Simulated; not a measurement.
**Formation energy of CaSn₃ (AuCu3-type structure)**

Method: PBE, scalar-relativistic; no spin polarisation; PAW, 420 eV, 8×8×8 k-mesh, Gaussian smearing of 0.05 eV; PAW files: the program's generated set soft_2.

The compound is reported in the structure type of the start.

It takes space group Pm-3m (No. 221, cubic). Conventional cell: a = 4.776 Å, b = 4.776 Å, c = 4.776 Å, α = 90.00°, β = 90.00°, γ = 90.00°. Ca (site symmetry m-3m) has 12 Sn at 3.38 Å as nearest neighbours. Sn (site symmetry 4/mmm) has 4 Ca at 3.38 Å and 8 Sn at 3.38 Å as nearest neighbours. (Neighbours are counted to 15 % beyond the shortest distance.)

The elements were computed in their standard states with the same datasets, cutoff and functional. Tin is taken as white (β) tin. Absolute energies hang on the potentials; compare differences alone.

Energy of the relaxed cell (4 atoms, smearing extrapolated to zero): -19891.050 eV. Elements, in eV/atom: Ca -1816.860, Sn -6024.173.

Task: What is the formation energy?

Result: [-19891.050 − (1 × -1816.860 + 3 × -6024.173)] / 4 = -0.42 eV/atom, or -40 kJ per mole of atoms.

The value is for 0 K, without zero-point energy. A negative value shows stability against the elements alone, not against other compounds or structures.

Timing: the PBE single point behind this (4 atoms in its input) took 43 s of wall time on 2 threads (processor not recorded). Command: `dft run input.yaml --threads 2 --pin off --max-ram 2662MiB --backend cpu --events-out ev --progress --plain --runs-dir out`. The program was a development build.
